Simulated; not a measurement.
Computed with DFT PBE, scalar-relativistic, plane waves, PAW. All cells share a 420 eV cutoff and Γ-centred k meshes spaced at most about 0.3 Å⁻¹ (about 0.25 or finer for metals, 2π included). No spin polarisation.

Temperature and zero-point effects are left out.

Two relaxed structures of Mg₃Cl₂O:

A.

```xyz
6
Lattice="4.1188 0.0000 0.0000 -2.0594 3.5670 0.0000 0.0000 0.0000 9.3682" Properties=species:S:1:pos:R:3 pbc="T T T"
Mg    2.0594    1.1890    4.6841
Mg    0.0000    0.0000    0.0000
Mg    0.0000    0.0000    4.6841
Cl    0.0000    2.3780    2.8025
Cl    0.0000    2.3780    6.5657
O     2.0594    1.1890    0.0000
```

B.

```xyz
6
Lattice="6.0321 0.0000 0.0000 -3.0161 5.2240 0.0000 0.0000 0.0000 4.1339" Properties=species:S:1:pos:R:3 pbc="T T T"
Mg    3.0161    0.0000    2.0669
Mg    1.5080    2.6120    2.0669
Mg   -1.5080    2.6120    2.0669
Cl    0.0000    3.4826    0.0000
Cl    3.0161    1.7413    0.0000
O     0.0000    0.0000    0.0000
```

**Question.** Which would you expect to be lower, and how large is the difference?

**Answer.** A is lower, by 293 meV/atom. A has space group P-6m2 (No. 187), 22.9 Å³/atom and no gap on its mesh; B has space group P6/mmm (No. 191), 21.7 Å³/atom and no gap. Counting Cl or O atoms around Mg (for each partner element, those within 1.25 times its shortest distance or 1.15 times the sum of covalent radii, where it is the nearest in units of that sum or under 1.3; the shortest distance is added where it exceeds 1.18 times the sum of covalent radii; a slash parts the counts of unlike sites), A has Mg 3/6 from 3.0 Å and B has Mg 4. In A, around Mg on its first site lie 3 Mg at 2.38 Å and 6 Cl at 3.03 Å; Cl has 6 Mg at 3.03 Å; O has 3 Mg at 2.38 Å; 2 more sites not described. In B, Mg is surrounded by 4 Cl at 2.70 Å, 4 Mg at 3.02 Å and 4 O at 3.66 Å; Cl is surrounded by 6 Mg at 2.70 Å, 3 Cl at 3.48 Å and 3 O at 3.48 Å; O has 6 Cl at 3.48 Å and 12 Mg at 3.66 Å (long against the sum of covalent radii). Both come from invented guesses.

Weakly bound directions are ill-defined at this level, which has no dispersion term (P-6m2), and this can change margins and order among such cells. O stands nearly free of neighbours here, and without spin polarisation the energy of such atoms comes out too high. Cells relaxed within their symmetry can be saddle points.
